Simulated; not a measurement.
# Li on Ag(111): change of the work function, part 2 of 5

Aim: the work function of Ag(111) at several coverages of Li (fcc site), and the dipole that each adsorbate carries.

Plane-wave DFT, PBE, built-in PAW.

So far, work function, upper face (eV): step 2 (the clean slab) 4.47.

## 3. The covered slab, k-mesh 6×6×1, coverage 0.25 ML

System of this step: Li/Ag(111). The cell holds 17 atoms: 16 Ag and 1 Li. Its edges and angles: a = 5.784 Å, b = 5.784 Å, c = 27.491 Å, α = 90.0°, β = 90.0°, γ = 60.0°. Vacuum lies along c.

The clean slab as it ended is repeated in the plane and the adsorbate is set on one face; the cell's size fixes the coverage, and the k-mesh shrinks with it to keep the sampling density about even. Adsorbate and upper layers relax, since the dipole depends on the height.

The input, input.yaml:

```yaml
crystal:
  lattice:
    - [5.7841334702, 1.0e-10, 0.0]
    - [2.892066735, 5.0092065241, 0.0]
    - [0.0, 0.0, 27.491221004]
  atoms:
    - { symbol: Ag, position: [0.0, 0.0, 0.3273772379] }
    - { symbol: Ag, position: [0.1666666667, 0.1666666667, 0.4132723898] }
    - { symbol: Ag, position: [0.3333333333, 0.3333333333, 0.5001612344] }
    - { symbol: Ag, position: [0.0, 0.0, 0.5878691697] }
    - { symbol: Ag, position: [0.0, 0.5, 0.3273772379] }
    - { symbol: Ag, position: [0.1666666667, 0.6666666667, 0.4132723898] }
    - { symbol: Ag, position: [0.3333333333, 0.8333333333, 0.5001612344] }
    - { symbol: Ag, position: [0.0, 0.5, 0.5878691697] }
    - { symbol: Ag, position: [0.5, 0.0, 0.3273772379] }
    - { symbol: Ag, position: [0.6666666667, 0.1666666667, 0.4132723898] }
    - { symbol: Ag, position: [0.8333333333, 0.3333333333, 0.5001612344] }
    - { symbol: Ag, position: [0.5, 0.0, 0.5878691697] }
    - { symbol: Ag, position: [0.5, 0.5, 0.3273772379] }
    - { symbol: Ag, position: [0.6666666667, 0.6666666667, 0.4132723898] }
    - { symbol: Ag, position: [0.8333333333, 0.8333333333, 0.5001612344] }
    - { symbol: Ag, position: [0.5, 0.5, 0.5878691697] }
    - { symbol: Li, position: [0.1666666667, 0.1666666667, 0.6726227621] }
kpoints:
  mp_grid: { grid: [6, 6, 1] }
hamiltonian:
  xc: pbe
scf:
  occupations: { method: fermi_dirac, width: 0.1 }
  convergence: { dr2_threshold: 1.0e-08 }
efield:
  axis: 3
  dipole_correction: true
  ramp_position: 0.97
  ramp_width: 0.06
relax:
  f_tol: 0.02
  max_steps: 60
  constraints: [{ sites: [0, 1, 4, 5, 8, 9, 12, 13] }]
output:
  bader: true
  dos: { projected: true, e_range: [-8, 4] }
  write_potential: true
  write_density: true
  volumetric_format: npy
  elf: true
```

Launch:

```console
$ dft run input.yaml --threads 4 --pin off --max-ram 12288MiB --backend cpu --events-out ev --progress --plain --runs-dir out
```

Numbers of over 12 decimals in the logs are rounded to 6 here.

What it wrote:

```text
[...]
Crystal: 17 atoms, lattice volume = 796.528 Å³
Basis set: ecut = 420 eV, 15619 PW (Γ), exchange–correlation on 80×80×384 points (8 copies of the dense FFT grid, shifted against one another)
Bands: 185, of which v1, the nominal top of the filled ones, is band 154 counted from 1 (153 counted from 0)
Symmetry: 6 space group operations
[...]
k-points: 7 of 36 (time reversal used)
[...]
SCF iter   1: F=—  HF=-121651.028862 eV  |F-HF|=—  |Δ(HF+E_count)|=         —  Δρ=1.57e-3  dr2=3.44e-1  ethr=1.77e-3  p=0.455 e·Å  D=1.03e-1 V/Å  ΔV_dip=-2.84 eV  dr2_dipole=2.30e-1  V_vac-E_F(+/−)=1.58/4.42 eV  ⟨swp⟩=6.7  Hψ=5031  notcnv=0  defer=77
[...]
SCF iter  10: F=-121651.012951 eV  HF=-121651.012951 eV  |F-HF|=1.51e-8  |Δ(HF+E_count)|=   3.72e-8  Δρ=9.16e-7  dr2=8.86e-9  ethr=3.26e-12  p=0.387 e·Å  D=8.78e-2 V/Å  ΔV_dip=-2.41 eV  dr2_dipole=5.44e-10  V_vac-E_F(+/−)=1.99/4.41 eV  ⟨swp⟩=13.6  Hψ=9877  notcnv=0
SCF 1 converged in 10 iterations: F = -121651.012951 eV  dr2 = 8.86e-9
[...]
relax step   1: F+E_penalty+E_count = -121651.01295101 eV  Δ(F+E_penalty+E_count) = +0.000e0 eV  max|allowed force component| = 5.607e-1 eV/Å  Δτ_max = 0.0000 Å  (10 SCF iters, accepted)
[...]
SCF iter   1: F=—  HF=-121651.106910 eV  |F-HF|=—  |Δ(HF+E_count)|=         —  Δρ=1.42e-3  dr2=6.14e-2  ethr=8.12e-6  p=0.387 e·Å  D=8.78e-2 V/Å  ΔV_dip=-2.41 eV  dr2_dipole=2.04e-2  V_vac-E_F(+/−)=2.01/4.42 eV  ⟨swp⟩=2.0  Hψ=4200  notcnv=0  defer=112
[...]
eigensolver tolerance schedule calibrated: the retry pair's looser diagonalisation under-reported the residual by θ = 0.59 (0.23/decade); ethr = c·dr2/N_el runs at the constant in force after the calibration composes with the one it found (an armed cap, an earlier calibration), c = 1.9e-2
[...]
SCF iter   2: F=—  HF=-121651.108731 eV  |F-HF|=—  |Δ(HF+E_count)|=   1.82e-3  Δρ=1.17e-3  dr2=2.09e-2  ethr=3.78e-6  p=0.376 e·Å  D=8.53e-2 V/Å  ΔV_dip=-2.35 eV  dr2_dipole=2.68e-3  V_vac-E_F(+/−)=2.06/4.41 eV  ⟨swp⟩=3.0  Hψ=2367  notcnv=0  defer=112
[...]
SCF iter  10: F=-121651.105989 eV  HF=-121651.105989 eV  |F-HF|=3.83e-9  |Δ(HF+E_count)|=   4.57e-9  Δρ=2.49e-7  dr2=5.72e-10  ethr=1.00e-12  p=0.364 e·Å  D=8.27e-2 V/Å  ΔV_dip=-2.27 eV  dr2_dipole=9.99e-12  V_vac-E_F(+/−)=2.12/4.40 eV  ⟨swp⟩=8.4  Hψ=7175  notcnv=0
SCF 2 converged in 10 iterations: F = -121651.105989 eV  dr2 = 5.72e-10
relax step   2: F+E_penalty+E_count = -121651.10598930 eV  Δ(F+E_penalty+E_count) = -9.304e-2 eV  max|allowed force component| = 1.549e-1 eV/Å  Δτ_max = 0.1972 Å  (10 SCF iters, accepted)
SCF iter   1: F=—  HF=-121651.113965 eV  |F-HF|=—  |Δ(HF+E_count)|=         —  Δρ=1.30e-3  dr2=1.66e-2  ethr=1.04e-4  p=0.364 e·Å  D=8.27e-2 V/Å  ΔV_dip=-2.27 eV  dr2_dipole=1.96e-4  V_vac-E_F(+/−)=2.13/4.40 eV  ⟨swp⟩=4.0  Hψ=2712  notcnv=0  defer=118
[...]
SCF iter  10: F=-121651.113808 eV  HF=-121651.113808 eV  |F-HF|=2.74e-9  |Δ(HF+E_count)|=   6.55e-9  Δρ=4.53e-7  dr2=4.07e-9  ethr=3.26e-12  p=0.343 e·Å  D=7.79e-2 V/Å  ΔV_dip=-2.14 eV  dr2_dipole=4.49e-10  V_vac-E_F(+/−)=2.25/4.39 eV  ⟨swp⟩=11.4  Hψ=8520  notcnv=0
SCF 3 converged in 10 iterations: F = -121651.113808 eV  dr2 = 4.07e-9
[...]
relax step   3: F+E_penalty+E_count = -121651.11380777 eV  Δ(F+E_penalty+E_count) = -7.818e-3 eV  max|allowed force component| = 9.810e-2 eV/Å  Δτ_max = 0.1360 Å  (10 SCF iters, accepted)
SCF iter   1: F=—  HF=-121651.115527 eV  |F-HF|=—  |Δ(HF+E_count)|=         —  Δρ=3.78e-4  dr2=2.39e-3  ethr=4.62e-6  p=0.343 e·Å  D=7.79e-2 V/Å  ΔV_dip=-2.14 eV  dr2_dipole=5.32e-4  V_vac-E_F(+/−)=2.25/4.39 eV  ⟨swp⟩=3.0  Hψ=2370  notcnv=0  defer=118
[...]
SCF iter   9: F=-121651.116061 eV  HF=-121651.116061 eV  |F-HF|=4.51e-10  |Δ(HF+E_count)|=   4.74e-9  Δρ=4.15e-7  dr2=1.91e-9  ethr=3.26e-12  p=0.348 e·Å  D=7.92e-2 V/Å  ΔV_dip=-2.18 eV  dr2_dipole=1.92e-10  V_vac-E_F(+/−)=2.22/4.39 eV  ⟨swp⟩=11.9  Hψ=8230  notcnv=0
SCF 4 converged in 9 iterations: F = -121651.116061 eV  dr2 = 1.91e-9
relax step   4: F+E_penalty+E_count = -121651.11606080 eV  Δ(F+E_penalty+E_count) = -2.253e-3 eV  max|allowed force component| = 1.180e-2 eV/Å  Δτ_max = 0.0394 Å  (9 SCF iters, accepted)
NSCF: frozen V_eff on 7 k-points
[...]
WARN: The output density's exchange-correlation potential varies sharply where the density is thin. Do not read a vacuum level from v_tot or v_xc, or from such a field of the output density. On a cell that repeats whose density bears no net charge and no dipole along the vacuum's axis use v_es (v_loc + v_h of the components); under efield.dipole_correction with no amplitude use v_es + v_field, which holds any externa [...]
SCF converged after 9 iterations
Free energy (F): -121651.116061 eV
[...]
Internal energy: -121650.893602 eV  (E = F + TS)
E sigma→0 (E₀):  -121651.004831 eV
Entropy (-TS):   -0.222459 eV (-13.086 meV/atom)
Fermi energy:    3.943388 eV
Dipole field:    D = 0.079167 V/Å  (p = 0.348487 e·Å, saw-weighted, corrected)
Work function:   Φ+ = 2.2169 eV   Φ− = 4.3933 eV
[...]
--- Forces (eV/Å), atoms counted from 1 ---
  atom   1  Ag    -0.00404089    -0.00233301    -0.13974327
  atom   2  Ag     0.00000000     0.00000000     0.18114368
  atom   3  Ag    -0.00432856    -0.00249909     0.00038984
  atom   4  Ag     0.00132130     0.00076285    -0.00698708
  atom   5  Ag    -0.00000000     0.00466602    -0.13974327
  atom   6  Ag     0.01807529    -0.01043577     0.12580365
  atom   7  Ag    -0.00000000     0.00499819     0.00038984
  atom   8  Ag     0.00000000    -0.00152570    -0.00698708
  atom   9  Ag     0.00404089    -0.00233301    -0.13974327
  atom  10  Ag    -0.00000000     0.02087155     0.12580365
  atom  11  Ag     0.00432856    -0.00249909     0.00038984
  atom  12  Ag    -0.00132130     0.00076285    -0.00698708
  atom  13  Ag    -0.00000000    -0.00000000    -0.14599260
  atom  14  Ag    -0.01807529    -0.01043577     0.12580365
  atom  15  Ag    -0.00000000     0.00000000     0.00361419
  atom  16  Ag    -0.00000000     0.00000000     0.01179622
  atom  17  Li     0.00000000     0.00000000     0.01101892
  max |Σ_I F_I| component: 3.02e-5 eV/Å
--- Band table (eV; the first three rows and the last of 7) ---
  k-point 0: bands = [... 150 lower, 3.9802, 3.9997, 3.9997, 4.6678, 4.7460, 4.7460, 5.1183, 5.2139, ... 27 higher]
  k-point 1: bands = [... 150 lower, 3.2497, 3.7994, 3.8076, 4.0990, 4.3962, 4.4351, 4.5735, 5.3311, ... 27 higher]
  k-point 2: bands = [... 150 lower, 3.2318, 3.3639, 3.6339, 3.6354, 4.2642, 4.2804, 4.9290, 5.3043, ... 27 higher]
  k-point 6: bands = [... 150 lower, 1.4044, 2.7471, 2.8016, 2.8191, 4.7365, 4.7498, 4.8433, 6.0559, ... 27 higher]
--- Relaxed structure (4 steps of the walk, 4 accepted, 0 SCFs on fresh bases) ---
  F+E_penalty+E_count = -121651.11606080 eV   max|allowed force component| = 1.180e-2 eV/Å
  atoms:
[...]
- { symbol: Ag, position: [0.166667, 0.166667, 0.413272] }
    - { symbol: Ag, position: [0.334167, 0.334167, 0.500507] }
    - { symbol: Ag, position: [-0.0013545, -0.0013545, 0.587780] }
    - { symbol: Ag, position: [0.0, 0.5, 0.327377] }
    - { symbol: Ag, position: [0.166667, 0.666667, 0.413272] }
    - { symbol: Ag, position: [0.334167, 0.831666, 0.500507] }
    - { symbol: Ag, position: [-0.0013545, 0.502709, 0.587780] }
    - { symbol: Ag, position: [0.5, -1.7959490104895715e-17, 0.327377] }
    - { symbol: Ag, position: [0.666667, 0.166667, 0.413272] }
    - { symbol: Ag, position: [0.831666, 0.334167, 0.500507] }
    - { symbol: Ag, position: [0.502709, -0.0013545, 0.587780] }
    - { symbol: Ag, position: [0.500000, 0.500000, 0.327377] }
    - { symbol: Ag, position: [0.666667, 0.666667, 0.413272] }
    - { symbol: Ag, position: [0.833333, 0.833333, 0.499585] }
    - { symbol: Ag, position: [0.500000, 0.500000, 0.592775] }
    - { symbol: Li, position: [0.166667, 0.166667, 0.661933] }
--- Bader charges: 17 sites ---
  site symbol  charge [e]  shift [e]
     0     Ag     -0.0151     0.0000
     1     Ag      0.0184     0.0000
     2     Ag      0.0044     0.0000
     3     Ag     -0.2529     0.0002
     4     Ag     -0.0150     0.0000
     5     Ag      0.0153     0.0000
     6     Ag      0.0044     0.0000
     7     Ag     -0.2528     0.0002
     8     Ag     -0.0150     0.0000
     9     Ag      0.0154     0.0000
    10     Ag      0.0044     0.0000
    11     Ag     -0.2529     0.0002
    12     Ag     -0.0166     0.0000
    13     Ag      0.0153     0.0000
    14     Ag     -0.0104     0.0000
    15     Ag     -0.0952     0.0000
    16     Li      0.8482     0.0006
  estimated error of the sums over rays = 3.0e-4 e
```

It took 2.1 min on 4 threads of Arm Neoverse V2, shared host; peak memory 3.4 GiB.

The steps of the relaxation:

| step | energy less that of the first step (eV) | largest force component (eV/Å) |
| --- | --- | --- |
| 1 | 0.0000 | 0.5607 |
| 2 | -0.0930 | 0.1549 |
| 3 | -0.1009 | 0.0981 |
| 4 | -0.1031 | 0.0118 |

Forces are held to the 6 operations that the run works with; a distortion that breaks them can't arise in this run.

The atoms that moved most (Å):

| atom | dx | dy | dz | length |
| --- | --- | --- | --- | --- |
| Li17 | 0.000 | 0.000 | -0.294 | 0.294 |
| Ag16 | 0.000 | 0.000 | 0.135 | 0.135 |
| Ag15 | 0.000 | 0.000 | -0.016 | 0.016 |
| Ag4 | -0.012 | -0.007 | -0.002 | 0.014 |
| Ag8 | 0.000 | 0.014 | -0.002 | 0.014 |
| Ag12 | 0.012 | -0.007 | -0.002 | 0.014 |
| Ag11 | -0.007 | 0.004 | 0.009 | 0.013 |
| Ag3 | 0.007 | 0.004 | 0.009 | 0.013 |

The relaxed structure:

```cif
data_structure
_symmetry_space_group_name_H-M 'P 1'
_symmetry_Int_Tables_number 1
_cell_length_a 5.7841
_cell_length_b 5.7841
_cell_length_c 27.4912
_cell_angle_alpha 90.000
_cell_angle_beta 90.000
_cell_angle_gamma 60.000
_cell_volume 796.53
loop_
_atom_site_label
_atom_site_type_symbol
_atom_site_fract_x
_atom_site_fract_y
_atom_site_fract_z
_atom_site_occupancy
Ag1 Ag 0.00000 0.00000 0.32738 1
Ag2 Ag 0.16667 0.16667 0.41327 1
Ag3 Ag 0.33417 0.33417 0.50051 1
Ag4 Ag 0.99865 0.99865 0.58778 1
Ag5 Ag 0.00000 0.50000 0.32738 1
Ag6 Ag 0.16667 0.66667 0.41327 1
Ag7 Ag 0.33417 0.83167 0.50051 1
Ag8 Ag 0.99865 0.50271 0.58778 1
Ag9 Ag 0.50000 0.00000 0.32738 1
Ag10 Ag 0.66667 0.16667 0.41327 1
Ag11 Ag 0.83167 0.33417 0.50051 1
Ag12 Ag 0.50271 0.99865 0.58778 1
Ag13 Ag 0.50000 0.50000 0.32738 1
Ag14 Ag 0.66667 0.66667 0.41327 1
Ag15 Ag 0.83333 0.83333 0.49958 1
Ag16 Ag 0.50000 0.50000 0.59278 1
Li17 Li 0.16667 0.16667 0.66193 1
```

Numbers from this step:

* energy at zero smearing: -121651.0048 eV
* work function, upper face: 2.217 eV
* work function, lower face: 4.393 eV
* dipole along the normal: 0.3485 e·Å
* step between the vacuum levels: -2.176 eV

Running mean over 2.361 Å of the planar mean; the ramp of the sawtooth is left out. Table of electron's electrostatic potential energy less the Fermi level by z:

| z (Å) | electron's electrostatic potential energy less the Fermi level (eV) |
| --- | --- |
| 3.5 | 4.39 |
| 4.0 | 4.39 |
| 4.5 | 4.39 |
| 5.0 | 4.39 |
| 5.5 | 4.37 |
| 6.0 | 4.32 |
| 6.5 | 4.13 |
| 7.0 | 3.43 |
| 7.5 | 1.15 |
| 8.0 | -2.30 |
| 8.5 | -4.97 |
| 9.0 | -5.89 |
| 9.5 | -6.03 |
| 10.0 | -6.06 |
| 10.5 | -6.07 |
| 11.0 | -6.08 |
| 11.5 | -6.04 |
| 12.0 | -5.92 |
| 12.5 | -5.83 |
| 13.0 | -5.87 |
| 13.5 | -5.97 |
| 14.0 | -5.93 |
| 14.5 | -5.67 |
| 15.0 | -5.51 |
| 15.5 | -5.67 |
| 16.0 | -5.91 |
| 16.5 | -5.68 |
| 17.0 | -4.21 |
| 17.5 | -1.51 |
| 18.0 | 0.830 |
| 18.5 | 1.58 |
| 19.0 | 1.66 |
| 19.5 | 1.87 |
| 20.0 | 2.08 |
| 20.5 | 2.16 |
| 21.0 | 2.19 |
| 21.5 | 2.21 |
| 22.0 | 2.21 |
| 22.5 | 2.21 |
| 23.0 | 2.22 |
| 23.5 | 2.22 |
| 24.0 | 2.22 |

The density of states has structure finer than the step of the table below, so its rows give means over 0.25 eV, whole bins alone (the curve runs from -8 to 1.98 eV). Peaks (eV: height): -5.770: 71.1, -5.080: 82.3, -4.630: 94.9, -4.420: 70.9, -3.880: 83.7, -3.100: 84.8, -2.980: 87.3.

The density of states by energy, zero at the Fermi level; means over each step:

energy (eV), density of states (states/eV a cell) and a bar:
```
    -7.50        0.0 
    -7.25        0.8 
    -7.00        1.1 
    -6.75        1.3 #
    -6.50        2.2 #
    -6.25        6.8 ###
    -6.00       31.3 ##############
    -5.75       53.2 #######################
    -5.50       41.4 ##################
    -5.25       36.3 ################
    -5.00       42.4 ##################
    -4.75       53.2 #######################
    -4.50       69.5 ##############################
    -4.25       47.5 ####################
    -4.00       52.0 ######################
    -3.75       55.5 ########################
    -3.50       58.4 #########################
    -3.25       48.9 #####################
    -3.00       57.2 #########################
    -2.75        7.0 ###
    -2.50        3.6 ##
    -2.25        2.6 #
    -2.00        5.5 ##
    -1.75        3.6 ##
    -1.50        3.0 #
    -1.25        4.1 ##
    -1.00        5.4 ##
    -0.75        4.7 ##
    -0.50        4.0 ##
    -0.25        3.3 #
     0.00        6.8 ###
     0.25        7.6 ###
     0.50        5.3 ##
     0.75        4.6 ##
     1.00        4.0 ##
     1.25        3.8 ##
     1.50       10.2 ####
     1.75        7.0 ###
```

Projected DOS per atom over height of the atomic layer and energy from the Fermi level. Layers: Ag4 Ag4 Ag4 Ag4 Li from below.

Ten even steps from '0' (0.00 states/eV) to '9' (4.04 states/eV), each cell a mean:
```
00002
00001
00001
00000
00000
00000
00000
00000
00000
00000
23310
88870
96790
95690
99890
55660
67770
38630
00000
00000
00000
00000
```
Columns: height of the atomic layer (Å) from 9 to 18.2 (not evenly spaced); rows upwards: energy from the Fermi level (eV) from -7.96 to 1.95.

Valence density in the ca plane at fractional y = 0.167, with atoms of Ag and Li within 0.2 Å of it. It is the smooth field of the valence electrons, not physical close to the nuclei.

Ten steps, logarithmic in the rise over the least value, from '0' (0 e/Å³) to '9' (18 e/Å³), each cell a mean:
```
42111121111344311234421000000000000000000000
42111121111344311234321000000000000000000000
22112443211233211123211000000000000000000000
11125787421111111111110000000000000000000000
11136998521111100111110000000000000000000000
11136898521111110111110000000000000000000000
21124665311122111122210000000000000000000000
32111232111233211234321000000000000000000000
43111111111344311234421000000000000000000000
32111232111233211233321000000000000000000000
21124665311122111122211012000000000000000000
11136898521111100111111256300000000000000000
11136998521111100111111277400000000000000000
11125787421111111111111134200000000000000000
32112443211222211123221000000000000000000000
```
Columns run along c (16.0 Å, from fractional 0.34 to 0.92 of the cell), rows up along a (5.8 Å). Atoms in or near the plane, at fractional coordinates: Ag at (0.41, 0.17), Ag at (0.41, 0.67), Li at (0.66, 0.17).

ELF in the ca plane at fractional y = 0.167, with atoms of Ag and Li within 0.2 Å of it. It is the smooth field of the valence electrons, not physical close to the nuclei.

Values, 8 rows by 16 columns, each cell a mean:
```
0.25 0.16 0.17 0.17 0.32 0.21 0.24 0.29 0.28 0.23 0.14 0.04 0.01 0.00 0.00 0.00
0.19 0.25 0.40 0.18 0.21 0.17 0.18 0.21 0.21 0.20 0.09 0.02 0.00 0.00 0.00 0.00
0.19 0.39 0.70 0.24 0.18 0.16 0.17 0.19 0.18 0.13 0.05 0.01 0.00 0.00 0.00 0.00
0.19 0.26 0.42 0.19 0.20 0.17 0.18 0.21 0.21 0.19 0.09 0.02 0.00 0.00 0.00 0.00
0.25 0.16 0.17 0.17 0.32 0.21 0.24 0.29 0.28 0.24 0.14 0.04 0.01 0.00 0.00 0.00
0.19 0.25 0.40 0.18 0.21 0.17 0.18 0.23 0.19 0.15 0.04 0.04 0.01 0.00 0.00 0.00
0.19 0.39 0.70 0.24 0.18 0.16 0.17 0.26 0.32 0.78 0.01 0.03 0.01 0.00 0.00 0.00
0.19 0.26 0.43 0.19 0.20 0.17 0.18 0.23 0.19 0.19 0.04 0.04 0.01 0.00 0.00 0.00
```
Columns run along c (16.0 Å, from fractional 0.34 to 0.92 of the cell), rows up along a (5.8 Å). Atoms in or near the plane, at fractional coordinates: Ag at (0.41, 0.17), Ag at (0.41, 0.67), Li at (0.66, 0.17).

Electrostatic potential energy in the ca plane at fractional y = 0.167, with atoms of Ag and Li within 0.2 Å of it. With pseudopotentials it is smooth inside the atoms' cores, unlike the true potential.

Values in eV, 8 rows by 16 columns, each cell a mean:
```
 -4   5   3   5 -10   0  -3  -7   5   5   6   6   7   7   7   7
  2  -4 -15   3  -1   4   3   1   7   7   7   7   7   7   7   7
  5 -14 -27  -2   5   7   7   6   7   7   7   7   7   7   7   7
  2  -5 -17   2   0   4   3   1   7   7   7   7   7   7   7   7
 -4   5   3   5 -10   0  -3  -7   6   5   6   6   7   7   7   7
  2  -4 -15   3   0   4   3   1   1  -4   4   6   7   7   7   7
  5 -14 -27  -2   6   7   7   6  -8 -20   3   6   7   7   7   7
  2  -5 -17   2   1   4   3   2   0  -5   4   6   7   7   7   7
```
Columns run along c (16.0 Å, from fractional 0.34 to 0.92 of the cell; values clipped at the 3rd and 97th percentile), rows up along a (5.8 Å). Atoms in or near the plane, at fractional coordinates: Ag at (0.41, 0.17), Ag at (0.41, 0.67), Li at (0.66, 0.17).

The relaxation took 4 steps and lowered the energy by 0.10 eV; the largest force on the free atoms ends at 0.012 eV/Å.

By hand: a sheet of dipoles makes a step −p/(ε₀A) in the electron's potential. With e/ε₀ = 180.95 V·Å, p = 0.3485 e·Å and A = 28.97 Å², that is −180.95 × (0.3485) / 28.97 = -2.176 eV, and the two vacuum levels of the run differ by -2.176 eV.

The covered face has 2.22 eV, -2.25 eV against the clean one; the bare back face has moved by -0.06 eV, a measure of how thin the slab is.

(Continued in part 3 of 5.)

[Logs are printed without paths, hosts, clocks, repeated set-up lines and the standing remarks that a program may print on its own settings, such as how far it seeks lower states.]

[Hosts, paths, dates, database ids (printed as entryN), source tags and the programs' standing remarks are cut or masked in the printed files.]

[Maps of the electrostatic potential energy from the program leave out the sawtooth potential of an applied field or a dipole correction, so their vacuum need not be flat; planar profiles and work functions include it.]

[The density of states shown here was stored with 400 of the rows of the run's finer table, so its peaks can read low, often by over a quarter, or be missed, and its means over a window can be off by a tenth or more.]
